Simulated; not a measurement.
# Li3N: the cost of one run

Program: an electronic-structure code. Level of theory: DFT LDA, scalar-relativistic. These are calculated values, not measurements.

## 1. The system as given

It takes space group P6/mmm (No. 191, hexagonal). The conventional cell has a = 3.610 Å, b = 3.610 Å, c = 3.855 Å, α = 90.00°, β = 90.00°, γ = 120.00°. Li (site symmetry 6/mmm) is surrounded by 2 N at 1.93 Å. Li (site symmetry -6m2) has 3 N at 2.08 Å and 3 Li at 2.08 Å as nearest neighbours. N (site symmetry 6/mmm) has 8 Li at 1.93 to 2.08 Å as nearest neighbours.

Structure file:

```xyz
4
Lattice="3.6097 0.0000 0.0000 -1.8049 3.1261 0.0000 0.0000 0.0000 3.8546" Properties=species:S:1:pos:R:3 pbc="T T T"
Li    0.0000    0.0000    1.9273
Li    0.0000    2.0841    0.0000
Li    1.8049    1.0420    0.0000
N     0.0000    0.0000    0.0000
```

Atoms are numbered in the order of the input: Li1, Li2, Li3, N4.

## 2. The deformed structure

Space group P6/mmm before, P6/mmm after.

## 3. LAPW, all electrons

input.yaml

```yaml
crystal:
  lattice:
    - [3.6279125401, 0.0, 0.0]
    - [-1.8139562701, 3.1418644225, 0.0]
    - [0.0, 0.0, 3.8160922239]
  atoms:
    - { symbol: Li, position: [0.0, 0.0, 0.5] }
    - { symbol: Li, position: [0.3333333333, 0.6666666667, 0.0] }
    - { symbol: Li, position: [0.6666666667, 0.3333333333, 0.0] }
    - { symbol: "N", position: [0.0, 0.0, 0.0] }
kpoints:
  mp_grid: { grid: [10, 10, 8] }
scf:
  occupations: { method: fermi_dirac, width: 0.02 }
hamiltonian:
  xc: lda
  pseudopotentials: { kind: all_electron, lapw: { basis_error: 0.0005 } }
output:
  forces: true
  stress: true
  eigenvalues: true
```

The run is started by

```bash
> dft run input.yaml --threads 1 --pin off --max-ram 4096MiB --backend cpu --events-out ev --progress --plain --runs-dir out
```

**Question.** How long does this run take on 1 thread of Arm Neoverse V2, shared host, and how much memory does it need?

About 11 s, with a peak of 0.35 GiB.
